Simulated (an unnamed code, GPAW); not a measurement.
## 1T-MnO2 bilayer, AA: converging a work function

How do cutoff, mesh, smearing and the dipole layer change the work function of 1T-MnO2 bilayer, AA? Where a layer proves gapped, the work function hangs on where the smearing puts the Fermi level, and the band edges take its place.

Main program and level: GPAW 26.7.0 and the unnamed code; unnamed-code plane waves; layer without images along its normal, relaxation of atoms and in-plane cell, with D3(BJ) dispersion; PAW set soft_1, in the first sound run; inputs show where later runs differ.

## (1) Set-up

The cell holds 6 atoms: 4 O and 2 Mn. Cell: a = 2.784 Å, b = 2.784 Å, c = 23.181 Å, α = 90.0°, β = 90.0°, γ = 120.0°. Regions: layer 1: 1T-MnO2, 3 atoms (2 O and 1 Mn); layer 2: 1T-MnO2, 3 atoms (2 O and 1 Mn). Vacuum lies along c.

## (2) Relaxation

Forces are removed first; all later runs use this geometry.

The input, input.yaml:

```yaml
crystal:
  lattice:
    - [2.783753, 0.0, 0.0]
    - [-1.3918765, 2.4108008159, 0.0]
    - [0.0, 0.0, 23.1814341717]
  atoms:
    - { symbol: O, position: [0.6666666667, 0.3333333333, 0.3451037559] }
    - { symbol: Mn, position: [0.0, 0.0, 0.3912768501], spin: 4.0 }
    - { symbol: O, position: [0.3333333333, 0.6666666667, 0.4374499443] }
    - { symbol: O, position: [0.6666666667, 0.3333333333, 0.5625500557] }
    - { symbol: Mn, position: [0.0, 0.0, 0.6087231499], spin: 4.0 }
    - { symbol: O, position: [0.3333333333, 0.6666666667, 0.6548962441] }
  periodic: [true, true, false]
magnetization:
  spin_polarized: true
kpoints:
  mp_grid: { grid: [12, 12, 1] }
hamiltonian:
  xc: pbe
  dispersion: d3bj
  pseudopotentials: { kind: paw, paw: { folder: soft_1 } }
scf:
  occupations: { method: fermi_dirac, width: 0.05 }
relax:
  f_tol: 0.01
  max_steps: 90
  cell: {}
```

Command:

```console
> dft run input.yaml --threads 4 --pin off --max-ram 8192MiB --backend cpu --events-out ev --progress --plain --runs-dir out
```

Numbers of over 12 decimals in the logs are rounded to 6 here.

What it wrote:

```text
Warning: crystal.periodic: the lattice vector that does not repeat stood 0.000° off the slab's normal, 23.181 Å along it as the deck builds it. The run solves the slab on a vector along the normal, 38.163 Å long, with every atom where it was (on the deck's vector they left 16.00 Å outside them, and the widest stretch free of ions among them is 2.90 Å). A fractional position that the run reports is one of the run's ce [...]
crystal.periodic: the lattice vector that does not repeat stood 0.000° off the slab's normal, 23.181 Å along it as the deck builds it. The run solves the slab on a vector along the normal, 38.163 Å long, with every atom where it was (on the deck's vector they left 16.00 Å outside them, and the widest stretch free of ions among them is 2.90 Å). A fractional position that the run reports is one of the run's cell, which [...]
Engine: dft, aarch64-unknown-linux-gnu
Pseudopotentials: kind: paw
Pseudopotential: O, paw, valence charge 6, recommended cutoff 420 eV (normal), soft_1/O.paw
Pseudopotential: Mn, paw, valence charge 15, recommended cutoff 420 eV (normal), soft_1/Mn.paw
Functional definition: PBE
  parameter kappa = 0.804
  parameter beta = 0.066725
  exchange = pbe_x(kappa = kappa, mu = beta*pi^2/3)
  correlation = pbe_c(beta = beta)
Crystal: 6 atoms, lattice volume = 256.114 Å³
Basis set: ecut = 420 eV, 5059 PW (Γ), exchange–correlation on 40×40×512 points (8 copies of the dense FFT grid, shifted against one another)
Bands: 38, of which v1, the nominal top of the filled ones, is band 27 counted from 1 (26 counted from 0)
Symmetry: 12 space group operations
Space group: P-3m1 (ITA 164), of the structure as read, at distance tolerance 6.4e-5 Å
Magnetic group: BNS 164.85 (UNI 1315), of the structure as read, at distance tolerance 6.4e-5 Å
k-points: 19 of 144
Non-local potential: O, projectors of the file, l = 0: 2, l = 1: 2, l = 2: 1
Non-local potential: Mn, projectors of the file, l = 0: 3, l = 1: 2, l = 2: 3, l = 3: 1
PAW form: soft (Blöchl's): semilocal exchange-correlation on the pseudo side does not see the compensation charge
PAW one-centre angular grid: O, 110 points (default); XC on 64 Gauss nodes
PAW one-centre angular grid: Mn, 590 points (default); XC on 64 Gauss nodes
Initial density: superposition of atomic densities (neutral atoms: chi_scale 0, normalization atom)
Starting moments: Σ|m| = 8 μB on 2 of 6 sites
Initial wavefunctions: pseudopotential atomic-orbital guess
Functional: x = pbe(κ = 0.804, μ = 0.219515), c = pbe(β = 0.066725)
SCF iter   1: F=—  HF=-10073.374799 eV  |F-HF|=—  |Δ(HF+E_count)|=         —  Δρ=6.77e-2 (↑6.77e-2 ↓4.47e-2)  dr2=2.69e1  dr2_m=1.48e0  M=6.000 μB ∫|m|=6.524 μB  β_m=0.30  ethr=3.10e-3  ⟨swp⟩=15.3  Hψ=10691  notcnv=0
Mixer restart at iter 1: flushing history
preconditioner: auto → Resta (q_TF=auto, 2.105 Å⁻¹)  ε∞=2.1  [insulator: Δε(μ)=1.902 eV  Ē_g=13.497 eV  σ=0.050 eV  W_gap=1.00  n_scr=24 (ndim 8)  ℏωp=14.3 eV  f_vac=0.733  D(μ)=0.00/eV (n_scr^D=0)  ε∞_Penn≈2.1  vacuum switching on, ρ_ref=1.3e-2 e/Å³]
spin=Collinear: Resta preconditioning applied to the charge; magnetization (m = ρ↑ − ρ↓) channel mixes plain (no charge-response kernel on spin).
SCF iter   2: F=—  HF=-10066.110708 eV  |F-HF|=—  |Δ(HF+E_count)|=    7.26e0  Δρ=1.76e-2 (↑1.58e-2 ↓1.76e-2)  dr2=6.74e-1  dr2_m=3.03e-1  M=6.000 μB ∫|m|=6.738 μB  β_m=0.30  ethr=3.10e-3  ⟨swp⟩=4.8  Hψ=4334  notcnv=0  defer=110
SCF iter   3: F=—  HF=-10066.641214 eV  |F-HF|=—  |Δ(HF+E_count)|=   5.31e-1  Δρ=1.36e-2 (↑1.15e-2 ↓1.36e-2)  dr2=3.26e-1  dr2_m=2.02e-1  M=6.000 μB ∫|m|=6.579 μB  β_m=0.64  ethr=1.25e-3  ⟨swp⟩=3.6  Hψ=3361  notcnv=0  defer=119
SCF iter   4: F=—  HF=-10067.587869 eV  |F-HF|=—  |Δ(HF+E_count)|=   9.47e-1  Δρ=6.01e-3 (↑3.15e-3 ↓6.01e-3)  dr2=4.59e-2  dr2_m=4.66e-2  M=6.000 μB ∫|m|=6.187 μB  β_m=0.82  ethr=6.04e-4  ⟨swp⟩=3.9  Hψ=3554  notcnv=0  defer=121
SCF iter   5: F=—  HF=-10067.683508 eV  |F-HF|=—  |Δ(HF+E_count)|=         —  Δρ=4.68e-3 (↑4.68e-3 ↓3.43e-3)  dr2=1.97e-1  dr2_m=1.76e-2  M=6.000 μB ∫|m|=6.060 μB  β_m=0.82  ethr=8.50e-5  ⟨swp⟩=4.0  Hψ=4024  notcnv=0  defer=136
SCF iter   6: F=—  HF=-10067.969755 eV  |F-HF|=—  |Δ(HF+E_count)|=   2.86e-1  Δρ=1.35e-2 (↑1.35e-2 ↓1.10e-2)  dr2=3.49e0  dr2_m=5.54e-3  M=6.000 μB ∫|m|=6.070 μB  β_m=0.21  ethr=8.50e-5  ⟨swp⟩=4.1  Hψ=3645  notcnv=0  defer=143  recentre
SCF iter   7: F=—  HF=-10067.672491 eV  |F-HF|=—  |Δ(HF+E_count)|=   2.97e-1  Δρ=3.22e-3 (↑3.22e-3 ↓2.18e-3)  dr2=4.44e-2  dr2_m=1.14e-2  M=6.000 μB ∫|m|=6.057 μB  β_m=0.37  ethr=8.50e-5  ⟨swp⟩=3.8  Hψ=3654  notcnv=0  defer=150
SCF iter   8: F=—  HF=-10067.668052 eV  |F-HF|=—  |Δ(HF+E_count)|=   4.44e-3  Δρ=1.03e-3 (↑1.03e-3 ↓1.00e-3)  dr2=2.30e-3  dr2_m=2.01e-3  M=6.000 μB ∫|m|=6.054 μB  β_m=0.70  ethr=8.22e-5  ⟨swp⟩=2.8  Hψ=2270  notcnv=0  defer=150
SCF iter   9: F=—  HF=-10067.668231 eV  |F-HF|=—  |Δ(HF+E_count)|=   1.79e-4  Δρ=1.50e-4 (↑8.62e-5 ↓1.50e-4)  dr2=3.35e-5  dr2_m=1.48e-5  M=6.000 μB ∫|m|=6.052 μB  β_m=0.84  ethr=4.26e-6  ⟨swp⟩=3.3  Hψ=2882  notcnv=0  defer=150
SCF iter  10: F=—  HF=-10067.668227 eV  |F-HF|=—  |Δ(HF+E_count)|=   3.80e-6  Δρ=6.34e-5 (↑6.34e-5 ↓2.69e-5)  dr2=1.43e-5  dr2_m=1.55e-6  M=6.000 μB ∫|m|=6.052 μB  β_m=0.85  ethr=6.21e-8  ⟨swp⟩=3.8  Hψ=3408  notcnv=0  defer=150
SCF iter  11: F=—  HF=-10067.668224 eV  |F-HF|=—  |Δ(HF+E_count)|=   3.37e-6  Δρ=1.57e-5 (↑1.40e-5 ↓1.57e-5)  dr2=1.55e-6  dr2_m=2.60e-7  M=6.000 μB ∫|m|=6.052 μB  β_m=0.85  ethr=2.65e-8  ⟨swp⟩=3.1  Hψ=2698  notcnv=0  defer=150
SCF iter  12: F=—  HF=-10067.668225 eV  |F-HF|=—  |Δ(HF+E_count)|=   5.18e-7  Δρ=2.47e-5 (↑2.47e-5 ↓2.27e-5)  dr2=5.26e-6  dr2_m=9.99e-8  M=6.000 μB ∫|m|=6.052 μB  β_m=0.85  ethr=2.87e-9  ⟨swp⟩=3.6  Hψ=3147  notcnv=0  defer=150
SCF iter  13: F=—  HF=-10067.668224 eV  |F-HF|=—  |Δ(HF+E_count)|=   5.13e-7  Δρ=7.54e-6 (↑7.54e-6 ↓5.61e-6)  dr2=3.45e-7  dr2_m=3.41e-8  M=6.000 μB ∫|m|=6.052 μB  β_m=0.93  ethr=2.87e-9  ⟨swp⟩=2.6  Hψ=2411  notcnv=0  defer=150
SCF iter  14: F=—  HF=-10067.668224 eV  |F-HF|=—  |Δ(HF+E_count)|=  1.76e-10  Δρ=2.82e-6 (↑2.82e-6 ↓1.97e-6)  dr2=4.04e-8  dr2_m=4.33e-9  M=6.000 μB ∫|m|=6.052 μB  β_m=0.92  ethr=6.40e-10  ⟨swp⟩=2.6  Hψ=2366  notcnv=0  defer=150
SCF iter  15: F=-10067.668224 eV  HF=-10067.668224 eV  |F-HF|=6.84e-8  |Δ(HF+E_count)|=   4.48e-9  Δρ=2.04e-6 (↑2.04e-6 ↓1.50e-6)  dr2=7.07e-8  dr2_m=2.42e-10  M=6.000 μB ∫|m|=6.052 μB  ethr=7.48e-11  ⟨swp⟩=3.4  Hψ=6186  notcnv=0
SCF 1 converged in 15 iterations: F = -10067.668224 eV  dr2 = 7.07e-8
[...]
relax step   6: F+E_penalty+E_count = -10068.04119771 eV  Δ(F+E_penalty+E_count) = -2.316e-2 eV  max|allowed force component| = 2.758e-3 eV/Å  Δτ_max = 0.0000 Å  P = +0.612 N/m  Ω = 270.993 Å³  fix = [c, alpha, beta]  reactions: c +0.000 N/m  stress off target by 6.12e-1 N/m on what of the cell is left free  SCF on the basis re-selected at this cell (its energy is not comparable with the rows above)  (10 SCF iters)
[...]
relax step   7: F+E_penalty+E_count = -10068.04073019 eV  Δ(F+E_penalty+E_count) = +4.675e-4 eV  max|allowed force component| = 2.444e-3 eV/Å  Δτ_max = 0.0033 Å  P = +0.035 N/m  Ω = 271.794 Å³  energy of the carried Pulay correction = -8.911e-4 eV  fix = [c, alpha, beta]  reactions: c +0.000 N/m  (9 SCF iters, dr2 threshold 3.17e-7 eV, accepted)
iter 1 solved again at ethr=4.31e-8 eV; its pass at ethr=3.10e-3 eV (dr2=2.33e-5 eV) is discarded
SCF iter   1: F=—  HF=-10068.041422 eV  |F-HF|=—  |Δ(HF+E_count)|=         —  Δρ=8.07e-6 (↑8.07e-6 ↓7.68e-6)  dr2=1.09e-7  dr2_m=3.57e-9  M=6.000 μB ∫|m|=6.083 μB  β_m=0.65  ethr=4.31e-8  ⟨swp⟩=7.3  Hψ=18100  notcnv=0
preconditioner: auto → Resta (q_TF=auto, 2.084 Å⁻¹)  ε∞=2.4  [insulator: Δε(μ)=0.973 eV  Ē_g=11.785 eV  σ=0.050 eV  W_gap=1.00  n_scr=24 (ndim 8)  ℏωp=13.9 eV  f_vac=0.756  D(μ)=0.00/eV (n_scr^D=0)  ε∞_Penn≈2.4  vacuum switching on, ρ_ref=1.0e-2 e/Å³]
spin=Collinear: Resta preconditioning applied to the charge; magnetization (m = ρ↑ − ρ↓) channel mixes plain (no charge-response kernel on spin).
SCF iter   2: F=—  HF=-10068.041654 eV  |F-HF|=—  |Δ(HF+E_count)|=   2.32e-4  Δρ=3.43e-6 (↑3.43e-6 ↓2.77e-6)  dr2=1.75e-8  dr2_m=1.68e-9  M=6.000 μB ∫|m|=6.083 μB  β_m=0.51  ethr=2.01e-10  ⟨swp⟩=3.9  Hψ=3665  notcnv=0
SCF iter   3: F=—  HF=-10068.041667 eV  |F-HF|=—  |Δ(HF+E_count)|=   1.32e-5  Δρ=1.41e-6 (↑1.41e-6 ↓1.32e-6)  dr2=2.09e-9  dr2_m=1.81e-10  M=6.000 μB ∫|m|=6.083 μB  β_m=0.55  ethr=3.24e-11  ⟨swp⟩=3.2  Hψ=2994  notcnv=0
SCF iter   4: F=—  HF=-10068.041675 eV  |F-HF|=—  |Δ(HF+E_count)|=   7.33e-6  Δρ=7.26e-7 (↑4.87e-7 ↓7.26e-7)  dr2=3.67e-9  dr2_m=1.25e-10  M=6.000 μB ∫|m|=6.083 μB  β_m=0.77  ethr=3.87e-12  ⟨swp⟩=3.6  Hψ=3108  notcnv=0
SCF iter   5: F=—  HF=-10068.041676 eV  |F-HF|=—  |Δ(HF+E_count)|=   8.57e-7  Δρ=8.18e-7 (↑7.44e-7 ↓8.18e-7)  dr2=1.01e-8  dr2_m=8.52e-11  M=6.000 μB ∫|m|=6.083 μB  β_m=0.67  ethr=3.87e-12  ⟨swp⟩=3.4  Hψ=2868  notcnv=0  recentre
SCF iter   6: F=—  HF=-10068.041676 eV  |F-HF|=—  |Δ(HF+E_count)|=   8.00e-8  Δρ=4.57e-7 (↑4.57e-7 ↓2.45e-7)  dr2=1.57e-9  dr2_m=7.43e-11  M=6.000 μB ∫|m|=6.083 μB  β_m=0.61  ethr=3.87e-12  ⟨swp⟩=2.9  Hψ=2910  notcnv=0
SCF iter   7: F=—  HF=-10068.041675 eV  |F-HF|=—  |Δ(HF+E_count)|=   4.24e-7  Δρ=1.72e-7 (↑1.72e-7 ↓4.25e-8)  dr2=6.69e-11  dr2_m=1.99e-11  M=6.000 μB ∫|m|=6.083 μB  β_m=0.80  ethr=2.90e-12  ⟨swp⟩=3.0  Hψ=2547  notcnv=0
SCF iter   8: F=—  HF=-10068.041675 eV  |F-HF|=—  |Δ(HF+E_count)|=   6.85e-9  Δρ=4.32e-8 (↑3.23e-8 ↓4.32e-8)  dr2=1.64e-11  dr2_m=2.48e-13  M=6.000 μB ∫|m|=6.083 μB  β_m=0.77  ethr=1.00e-12  ⟨swp⟩=3.1  Hψ=2729  notcnv=0
iter 9 met the thresholds in force, and the SCF goes on: an eigenvalue changes by 0.07 meV, over its tolerance of 0.05 meV (output.eigenvalues, Limitations)
SCF iter   9: F=-10068.041675 eV  HF=-10068.041675 eV  |F-HF|=1.47e-10  |Δ(HF+E_count)|=  1.06e-10  Δρ=4.27e-8 (↑3.02e-8 ↓4.27e-8)  dr2=1.32e-11  dr2_m=1.22e-13  M=6.000 μB ∫|m|=6.083 μB  β_m=0.82  ethr=1.00e-12  ⟨swp⟩=7.9  Hψ=8451  notcnv=0
SCF iter  10: F=-10068.041675 eV  HF=-10068.041675 eV  |F-HF|=4.73e-11  |Δ(HF+E_count)|=  9.46e-11  Δρ=2.84e-9 (↑2.84e-9 ↓2.37e-9)  dr2=7.54e-14  dr2_m=1.30e-15  M=6.000 μB ∫|m|=6.083 μB  ethr=1.00e-12  ⟨swp⟩=7.3  Hψ=7863  notcnv=0
SCF 8 converged in 10 iterations: F = -10068.041675 eV  dr2 = 7.54e-14
relax step   8: F+E_penalty+E_count = -10068.04167530 eV  Δ(F+E_penalty+E_count) = -9.451e-4 eV  max|allowed force component| = 2.475e-3 eV/Å  Δτ_max = 0.0000 Å  P = +0.043 N/m  Ω = 271.794 Å³  fix = [c, alpha, beta]  reactions: c +0.000 N/m  stress off target by 4.30e-2 N/m on what of the cell is left free  SCF on the basis re-selected at this cell (its energy is not comparable with the rows above)  (10 SCF iters)
basis re-selected at this cell: Δ(F+E_penalty+E_count) = -9.451e-4 eV, ΔP = +0.008 N/m vs the last step (what re-selecting the basis moved, of the pressure what is left beyond the Pulay correction that the steps carried, after the strain that the cell walked since its last selection, with what the two solves' SCF thresholds leave and, on support functions, any second-order correction that the steps lacked; it is no m [...]
an SCF from antiferromagnetic starting moments (0.00, -4.00, 0.00, 0.00, 4.00, 0.00 Bohr magnetons, atom by atom) was not made, so that it is not known whether that order lies lower: the deck asks for what bars it, or types moments that do (magnetization.spin_polarized, in the input reference, names some of the keys), or the run goes by scf.lower_state_search: light, the default, which as a rule tries one only behind [...]
SCF converged after 10 iterations
an eigenvalue changed by more than its tolerance at an iteration that met the thresholds in force, so the SCF went on 1 time: the last check found none over its tolerance
Magnetization: 6.0000 μB (30.0000 up, 24.0000 down)
Absolute magnetization: 6.0849 μB (∫|ρ↑−ρ↓|, with the PAW one-centre terms)
Spin contamination: 0.0705 ħ² per cell (⟨S²⟩ above its minimum at these occupations)
Per-site moments (μB) at R_I (Å): [(0.045843, 0.789267), (2.507167, 0.788853), (0.045946, 0.788853), (0.045946, 0.788853), (2.507167, 0.788853), (0.045843, 0.789267)]
Free energy (F): -10068.041675 eV
Harris-Foulkes:  -10068.041675 eV  (|F-HF|=4.73e-11)
Internal energy: -10068.041671 eV  (E = F + TS)
E sigma→0 (E₀):  -10068.041673 eV
Entropy (-TS):   -0.000004 eV (-0.001 meV/atom)
Fermi energy:    -7.086832 eV
--- Per-component energies (eV) ---
  E_band       = -1555.130705
  E_kinetic    = 1302.511877
  E_local      = -256535.203851  (includes V_loc(G=0)·N_el)
  E_nonlocal   = 1104.695116
  E_hartree    = 127030.542836
  E_xc         = -504.060250
  E_vxc        = -643.602166  (∫ρ·V_xc dr)
  E_paw        = -3289.843648  (= ΣΔE_a)
  E_vpaw       = -844.620553  (= ΣTr[D̂ρ^β])
  E_aug_tail   = 0.003226  (compensation charges beyond the density's cutoff)
  E_ewald      = 120823.965455
  E_disp       = -0.652432  (pairwise vdW)
  E_smearing   = -0.000004  (= −TS)
  E_closure    = -0.000000  (closes the sum)
  Σ components = -10068.041675   (vs F -10068.041675, Δ=0.00e0)
--- Forces (eV/Å), atoms counted from 1 ---
  atom   1  O      0.00000000     0.00000000     0.00247504
  atom   2  Mn     0.00000000    -0.00000000     0.00021656
  atom   3  O      0.00000000    -0.00000000    -0.00245211
  atom   4  O      0.00000000     0.00000000     0.00245211
  atom   5  Mn     0.00000000     0.00000000    -0.00021656
  atom   6  O      0.00000000    -0.00000000    -0.00247504
  max |Σ_I F_I| component: 5.57e-17 eV/Å
--- 2D stress c σ (N/m, compression-positive) ---
        0.042969       0.000000      -0.000000
       -0.000000       0.042969       0.000000
       -0.000000       0.000000       0.000000
  P = ½ c Tr σ = 0.0430 N/m
--- Relaxed structure (6 steps of the walk, 6 accepted, 2 SCFs on fresh bases) ---
  F+E_penalty+E_count = -10068.04167530 eV   max|allowed force component| = 2.475e-3 eV/Å   (the final SCF, on the basis selected at the relaxed cell)
  cell:  # Å, volume = 271.7941 Å³
    - [2.867703, 0.0, 0]
    - [-1.433852, 2.483504, 0]
    - [0, 0, 38.162868]
  atoms:
    - { symbol: O, position: [0.666667, 0.333333, 0.217693] }
    - { symbol: Mn, position: [0, 0, 0.242823] }
    - { symbol: O, position: [0.333333, 0.666667, 0.267901] }
    - { symbol: O, position: [0.666667, 0.333333, 0.339534] }
    - { symbol: Mn, position: [0, 0, 0.364612] }
    - { symbol: O, position: [0.333333, 0.666667, 0.389742] }
```

The job ended after 52 s (4 threads of Arm Neoverse V2, shared host; peak memory 0.83 GiB).

Relaxation path:

| step | energy less that of the first step (eV) | largest force component (eV/Å) | volume (Å³) |
| --- | --- | --- | --- |
| 1 | 0.0000 | 1.4355 | 256.11 |
| 2 | -0.3283 | 0.4229 | 270.50 |
| 3 | -0.3475 | 0.0990 | 271.79 |
| 4 | -0.3495 | 0.0200 | 271.09 |
| 5 | -0.3498 | 0.0023 | 270.99 |
| 6* | -0.3730 | 0.0028 | 270.99 |
| 7 | -0.3725 | 0.0024 | 271.79 |
| 8* | -0.3735 | 0.0025 | 271.79 |

Relaxation steps marked * repeat the geometry before them on a plane-wave basis chosen anew for their cell, so energy and pressure can jump there.

Forces are held to the 12 operations that the run works with; a distortion that breaks them can't arise in this run.

| cell as run | before | after | change |
| --- | --- | --- | --- |
| a (Å) | 2.784 | 2.868 | +3.0 % |
| b (Å) | 2.784 | 2.868 | +3.0 % |

The atoms that moved most (Å, along periodic axes as changes of fractional coordinates times the final cell, across vacuum about the mean position):

| atom | dx | dy | dz | length |
| --- | --- | --- | --- | --- |
| O1 | 0.000 | 0.000 | 0.308 | 0.308 |
| O6 | 0.000 | 0.000 | -0.308 | 0.308 |
| Mn2 | 0.000 | 0.000 | 0.196 | 0.196 |
| Mn5 | 0.000 | 0.000 | -0.196 | 0.196 |
| O4 | 0.000 | 0.000 | -0.083 | 0.083 |
| O3 | 0.000 | 0.000 | 0.083 | 0.083 |

The relaxed structure:

```xyz
6
Lattice="2.8677 0.0000 0.0000 -1.4339 2.4835 0.0000 0.0000 0.0000 38.1629" Properties=species:S:1:pos:R:3
O     1.4339    0.8278    8.3078
Mn    0.0000    0.0000    9.2668
O     0.0000    1.6557   10.2239
O     1.4339    0.8278   12.9576
Mn    0.0000    0.0000   13.9146
O     0.0000    1.6557   14.8737
```

This step gave:

```
free energy            : -10068.0417 eV
gap by band count      : 0.9727 eV
magnetization          : 6.000 μB
absolute magnetization : 6.085 μB
site moments           : 0.04584, 2.507, 0.04595, 0.04595, 2.507, 0.04584 μB
symmetry operations    : 12
```

Site moment by atom:

| atom | site moment (μB) |
| --- | --- |
| O1 | 0.05 |
| Mn2 | 2.51 |
| O3 | 0.05 |
| O4 | 0.05 |
| Mn5 | 2.51 |
| O6 | 0.05 |

The relaxation lowered the energy of the cell by 0.373 eV.

[end of part 1 of 3]

[Logs are printed without paths, hosts, clocks, repeated set-up lines and the standing remarks that a program may print on its own settings, such as how far it seeks lower states.]

[Hosts, paths, dates, database ids (printed as entryN), source tags and the programs' standing remarks are cut or masked in the printed files.]
